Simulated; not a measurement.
# What strain does to Rb₂Te (antifluorite)

Rb₂Te built on the antifluorite prototype, relaxed with r2SCAN. The symmetry is Fm-3m (No. 225, cubic); a = 8.552 Å in the conventional setting, 52.13 Å³ an atom. Around Te lie 8 Rb at 3.70 Å; around Rb lie 4 Te at 3.70 Å.

The axes x, y and z are those of this cell:
```xyz
3
Lattice="0.0000 4.2762 4.2762 4.2762 0.0000 4.2762 4.2762 4.2762 0.0000" Properties=species:S:1:pos:R:3 pbc="T T T"
Te    0.0000    0.0000    0.0000
Rb    2.1381    2.1381    2.1381
Rb    6.4143    6.4143    6.4143
```

Unstrained: With PBE the valence top lies at X and the conduction bottom at Γ, 1.915 eV higher; the smallest vertical gap, at Γ, is 2.116 eV. The r2SCAN gap is indirect, 2.292 eV (X to Γ), below the direct gap of 2.489 eV at Γ. With HSE06 the valence top lies at X and the conduction bottom at Γ, 2.661 eV higher; the smallest vertical gap, at Γ, is 2.856 eV. Meshes: PBE 6×6×6, r2SCAN 6×6×6, HSE06 4×4×4. Strains are changes of length per length, and xy shears are angles. After each strain the atoms were relaxed again with r2SCAN within the symmetry that the strain leaves, so tilts or polar shifts that break it weren't tested; points keep the names that they have in the unstrained zone. Calculated for a static, non-magnetic cell.

Changes of the least gap in eV (an overlap counts as a negative gap):
```
                                                       strain  volume change (%)  space group     PBE  r2SCAN   HSE06  energy rise, r2SCAN (meV/atom)
epitaxial -3.97 % in the xy plane, free normal strain +3.50 %               -4.6       I4/mmm  +0.008  +0.012  +0.015                            11.4
                 xy shear, engineering strain (angle) -3.53 %                0.0         Immm  -0.029  -0.030  -0.029                             1.1
                                 uniaxial -2.55 % along [111]               -2.6         R-3m  +0.029  +0.029  +0.035                             2.1
```

Epitaxial -3.97 % in the xy plane, free normal strain +3.50 %. HSE06: the gap goes from 2.661 to 2.676 eV (+0.015 eV). Stress change with r2SCAN, compression positive: xx +0.90, yy +0.90, zz 0.00 GPa.

Xy shear, engineering strain (angle) -3.53 %. HSE06: the gap goes from 2.661 to 2.632 eV (-0.029 eV). Stress change with r2SCAN, compression positive: xx 0.00, yy 0.00, zz 0.00, xy +0.19 GPa.

Uniaxial -2.55 % along [111], other directions held. HSE06: the gap goes from 2.661 to 2.696 eV (+0.035 eV). Stress change with r2SCAN, compression positive: xx +0.34, yy +0.34, zz +0.34, xy +0.09, xz +0.09, yz +0.09 GPa.

No spin-orbit coupling is included; it can move band edges with weight on the heavy atoms by tenths of an eV.

The meshes of the hybrids are coarse, so their gaps aren't converged to the digits shown.

Wall time of the runs with 3 atoms in the input: PBE single point (4 runs), 1.5 to 2.8 s each; r2SCAN single point (4 runs), 3.5 to 6.7 s each; HSE06 single point (4 runs), 48 to 72 s each. They ran on 2 to 4 threads (processor not recorded). Launch command of the longest: `dft run input.yaml --threads 2 --pin off --max-ram 2211MiB --backend cpu --events-out ev --progress --plain --runs-dir out`. The times give a sense of scale, and aren't a controlled comparison. The program was a development build.
